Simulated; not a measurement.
**Polymorphs of La2SnO4**

Theory: DFT PBE, scalar-relativistic, plane waves, PAW. Settings: cutoff 420 eV, Γ-centred meshes spaced at most about 0.3 Å⁻¹, and about 0.25 Å⁻¹ or finer for metals (2π included), Gaussian smearing. No spin polarisation.

The zero of energy is the elements' standard structures at the same level (O₂ as a molecule); no fitted shifts are applied. The references include grey tin.

These are static total energies at zero pressure. Larger cells and other orderings weren't all tried, so the list isn't exhaustive. Kohn–Sham gaps at this level usually fall short of measured ones.

Invented guesses were relaxed alike, and ends that match in structure were merged. ΔE counts from the first row. Coordination counts O atoms around La and Sn (those within 1.25 times the shortest such distance or 1.15 times the sum of covalent radii, 1.27 where that leaves under three; a plus sign parts nearer from farther groups; the shortest distance is added where it exceeds 1.18 times the sum of covalent radii; a slash parts the counts of unlike sites). The ends were matched against large subsets of the Crystallography Open Database and the Materials Project, so a missing match doesn't prove that a structure is unreported.

```json
{"#": "1", "reached from": "a cell proposed by chemical analogy", "type and space group": "I4mm (No. 107)", "atoms": "7", "Å³/atom": "17.4", "coordination": "La 4/8, Sn 4", "ΔE (meV/atom)": "0", "gap on mesh (eV)": "1.78", "in databases": "no match"}
{"#": "2", "reached from": "a relaxed cell, shaken at random and relaxed again", "type and space group": "P1 (No. 1)", "atoms": "7", "Å³/atom": "18.4", "coordination": "La 4+3/7, Sn 2", "ΔE (meV/atom)": "11", "gap on mesh (eV)": "0.99", "in databases": "no match"}
{"#": "3", "reached from": "BaCu4As2 type (R-3m)", "type and space group": "R-3m (No. 166)", "atoms": "7", "Å³/atom": "17.0", "coordination": "La 7, Sn 6 from 2.7 Å", "ΔE (meV/atom)": "90", "gap on mesh (eV)": "1.39", "in databases": "no match"}
{"#": "4", "reached from": "In2CuO4 type (I4/mmm)", "type and space group": "I4/mmm (No. 139)", "atoms": "7", "Å³/atom": "16.7", "coordination": "La 4+4, Sn 4", "ΔE (meV/atom)": "154", "gap on mesh (eV)": "0.00", "in databases": "no match"}
```

The lowest: Space group I4mm (No. 107), tetragonal, a = 4.092 Å, c = 14.578 Å. La on its first site has 8 O at 2.51–2.57 Å and 4 Sn at 3.76 Å; La on its second site has 4 O at 2.31 Å and 4 Sn at 3.73 Å; Sn has 4 O at 2.22 Å and 8 La at 3.73–3.76 Å; around O on its first site lie 2 Sn at 2.22 Å, 2 La at 2.57 Å and 5 O at 2.89–3.00 Å; around O on its second site lie 2 La at 2.31 Å, 2 La at 2.51 Å and 5 O at 2.89–3.00 Å. Its energy over the elements is −2.718 eV/atom. A negative formation energy is needed for stability but isn't enough: competing phases decide. An observed structure of this formula, if there is one, may be missing.

```cif
data_structure
_symmetry_space_group_name_H-M 'I4mm'
_symmetry_Int_Tables_number 107
_cell_length_a 4.0922
_cell_length_b 4.0922
_cell_length_c 14.5781
_cell_angle_alpha 90.000
_cell_angle_beta 90.000
_cell_angle_gamma 90.000
_cell_volume 244.13
loop_
_atom_site_label
_atom_site_type_symbol
_atom_site_symmetry_multiplicity
_atom_site_Wyckoff_symbol
_atom_site_fract_x
_atom_site_fract_y
_atom_site_fract_z
_atom_site_occupancy
La1 La 2 a 0.00000 0.00000 0.36492 1
La2 La 2 a 0.50000 0.50000 0.19182 1
Sn1 Sn 2 a 0.00000 0.00000 0.03000 1
O1 O 4 b 0.00000 0.50000 0.47112 1
O2 O 4 b 0.50000 0.00000 0.26551 1
```

The second: Space group P1 (No. 1), triclinic, a = 3.958 Å, b = 3.973 Å, c = 9.434 Å, α = 88.7°, β = 89.8°, γ = 60.3°. La on its first site has 4 O at 2.37–2.45 Å, 2 O at 2.61–2.62 Å, 1 O at 2.84 Å and 1 Sn at 3.49 Å; around La on its second site lie 4 O at 2.38–2.41 Å, 3 O at 2.69–2.74 Å and 2 Sn at 3.72 Å; around Sn lie 2 O at 2.04–2.05 Å, 4 O at 3.46–3.61 Å, 1 La at 3.49 Å and 2 La at 3.72 Å; around O on its first site lie 4 La at 2.38–2.45 Å; 3 more sites not described. Counting O atoms around La and Sn, the first has La 4/8, Sn 4 and the second has La 4+3/7, Sn 2. Cells relaxed within their symmetry can be saddle points.

```cif
data_structure
_symmetry_space_group_name_H-M 'P 1'
_symmetry_Int_Tables_number 1
_cell_length_a 3.9579
_cell_length_b 3.9726
_cell_length_c 9.4335
_cell_angle_alpha 88.685
_cell_angle_beta 89.839
_cell_angle_gamma 60.257
_cell_volume 128.74
loop_
_atom_site_label
_atom_site_type_symbol
_atom_site_fract_x
_atom_site_fract_y
_atom_site_fract_z
_atom_site_occupancy
La1 La 0.89402 0.77879 0.66605 1
La2 La 0.21621 0.14050 0.33666 1
Sn1 Sn 0.70422 0.17264 0.00279 1
O1 O 0.88480 0.80108 0.40594 1
O2 O 0.22152 0.12607 0.59253 1
O3 O 0.53752 0.49755 0.18087 1
O4 O 0.54171 0.48338 0.81517 1
```

Some candidate types were left out of the draw beforehand, so a known form may be missing.
